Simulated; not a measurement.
Theory: DFT PBE, scalar-relativistic, plane waves, PAW. Settings: cutoff 420 eV, Γ-centred meshes spaced at most about 0.3 Å⁻¹ (2π included), Gaussian smearing. No spin polarisation.

Formation energies are uncorrected and refer to the elements' standard structures at the same level. The references include grey tin.

All energies are static (0 K, no zero-point motion). Only the structures computed here compete, so a lower one can exist. No dispersion correction is applied, so the spacing and binding between layers, chains or molecules are poorly described. Kohn–Sham gaps at this level usually fall short of measured ones. The reference forms of S and Se are held partly by dispersion forces, which this level lacks.

A search for Sn₄Se₃S gave 11 distinct relaxed structures. Coordination counts S or Se atoms around Sn (for each partner element, those within 1.25 times its shortest distance or 1.15 times the sum of covalent radii, where it is the nearest in units of that sum or under 1.3; a slash parts the counts of unlike sites). Cells relaxed within their symmetry can be saddle points.

Question: What is the best candidate for Sn₄Se₃S?

Answer: The one with space group Pm (No. 6), reached from: S/Se ordered on a cell of SnS. It has a = 4.563 Å, b = 4.156 Å, c = 11.681 Å, β = 90.2°, 27.7 Å³/atom, a gap of 0.76 eV on the mesh. Sn on its first site has 3 Se at 2.80–2.81 Å and 3 Se at 3.42–3.53 Å; Sn on its second site is surrounded by 1 S at 2.64 Å, 2 Se at 2.82 Å and 2 Se at 3.40 Å; Se on its first site has 3 Sn at 2.79–2.82 Å; around S lie 3 Sn at 2.64–2.71 Å; 4 more sites not described. Its energy over the elements is −0.440 eV/atom. It lies below the elements, which doesn't yet make it stable against other compounds or structures. An observed structure of this formula, if there is one, may be missing.

```
Sn Se S
1.0
     4.56327    0.00000    0.00000
     0.00000    4.15596    0.00000
    -0.04673    0.00000   11.68135
Sn Se S
4 3 1
Direct
  0.88026 0.50000 0.62030
  0.10754 0.00000 0.37198
  0.38589 0.00000 0.88308
  0.64282 0.50000 0.11829
  0.52087 0.50000 0.35254
  0.47141 0.00000 0.64767
  0.97600 0.50000 0.85753
  0.01520 0.00000 0.14861
```

Question: How much higher is the Pmmm structure with 27.1 Å³/atom and coordination Sn 6 (reached from: Se and S ordered on rock salt sites)?

Answer: 17 meV/atom. Its gap on the mesh is 0.32 eV.

Question: How much higher is the Cm structure with 27.9 Å³/atom and coordination Sn 5/6 (reached from: a relaxed cell, shaken at random and relaxed again)?

Answer: 13 meV/atom. Its gap on the mesh is 0.43 eV.
